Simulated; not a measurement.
Band structure of TiAs

```
Ti As
1.0
     4.40131    0.00000    0.00000
    -2.20065    3.81164    0.00000
     0.00000    0.00000    5.08227
Ti As
2 2
Cartesian
  0.0000 2.5411 -0.3151
  2.2007 1.2705 2.2260
  0.0000 2.5411 2.2260
  2.2007 1.2705 4.7672
```

Atoms are numbered in the order listed.

Conventional cell: a = 4.401 Å, b = 4.401 Å, c = 5.082 Å, α = 90.00°, β = 90.00°, γ = 120.00°. Ti (atom 1) is surrounded by 5 As at 2.54 Å. Around As (atom 3) lie 5 Ti at 2.54 Å.

The structure comes from a relaxation in the same program, started in the wurtzite type, and has space group P6_3/mmc. Whether it is a known phase or the ground state wasn't checked. The relaxation left the symmetry of that type.

The calculation used DFT, PBE, all-electron LAPW, scalar-relativistic.

The runs use a Γ-centred 9×9×5 k mesh, Fermi–Dirac smearing of 0.05 eV, basis error target 0.5 meV/atom, no spin polarisation.

Points in fractions of the reciprocal vectors of this cell: Γ (0, 0, 0), M (0.5, 0, 0), K (0.333, 0.333, 0), A (0, 0, 0.5), L (0.5, 0, 0.5), H (0.333, 0.333, 0.5). The path joins them by straight lines in the order Γ–M–K–Γ–A–L–H–A–L; legs that retrace an earlier one aren't tabulated. Energies are in eV from the Fermi level.

Problem. Metal or insulator at this level of theory?

Solution. No gap opens: metallic or semimetallic.

Problem. Tabulate bands 38 to 44, counted from the lowest band of the run, along the path.

Solution. 
```
k (1/Å)  point  band 38  band 39  band 40  band 41  band 42  band 43  band 44
   0.00      Γ    -2.62    -2.62    -0.44    -0.44     0.09     0.71     1.05
   0.21           -2.76    -2.44    -0.83    -0.51     0.22     0.96     1.11
   0.41           -2.88    -1.99    -1.52    -0.67     0.37     1.16     1.24
   0.62           -2.77    -2.19    -1.43    -0.81     0.16     0.90     1.01
   0.82      M    -2.65    -2.59    -1.10    -0.86    -0.13     0.64     0.76
   0.94           -2.68    -2.59    -1.07    -0.93    -0.23     0.67     0.74
   1.06           -2.76    -2.61    -1.10    -0.99    -0.42     0.68     0.72
   1.18           -2.90    -2.67    -1.26    -0.89    -0.59     0.62     0.75
   1.30      K    -2.82    -2.82    -1.32    -0.83    -0.65     0.60     0.78
   1.54           -2.74    -2.35    -1.17    -1.14    -0.31     0.73     0.86
   1.78           -2.74    -1.84    -1.69    -0.81     0.34     1.21     1.26
   2.01           -2.77    -2.39    -0.93    -0.54     0.25     1.01     1.15
   2.25      Γ    -2.62    -2.62    -0.44    -0.44     0.09     0.71     1.05
   2.41           -2.70    -2.70    -0.69    -0.29    -0.29     1.06     1.09
   2.56           -2.89    -2.89    -1.84     0.07     0.07     1.14     1.14
   2.72           -3.08    -3.08    -2.88     0.49     0.49     1.09     1.09
   2.87      A    -3.22    -3.22    -3.22     0.86     0.86     0.86     0.86
   3.08           -3.16    -2.99    -2.99     0.83     0.83     0.85     0.85
   3.28           -3.01    -2.79    -2.79     0.74     0.74     0.74     0.74
   3.49           -2.85    -2.70    -2.70     0.41     0.41     0.65     0.65
   3.69      L    -2.77    -2.67    -2.67     0.21     0.21     0.60     0.60
   3.81           -2.96    -2.53    -2.53     0.13     0.13     0.69     0.69
   3.93           -3.20    -2.39    -2.39    -0.02    -0.02     0.84     0.84
   4.05           -3.38    -2.31    -2.31    -0.13    -0.13     0.99     0.99
   4.17      H    -3.44    -2.28    -2.28    -0.17    -0.17     1.07     1.07
   4.41           -3.27    -2.39    -2.39     0.03     0.03     0.89     0.89
   4.65           -3.10    -2.66    -2.66     0.54     0.54     0.83     0.83
   4.88           -3.15    -2.95    -2.95     0.81     0.81     0.85     0.85
   5.12      A    -3.22    -3.22    -3.22     0.86     0.86     0.86     0.86
```

Timing: the run behind this (4 atoms in its input) took 61 s of wall time on one thread (processor not recorded). The program was a development build.
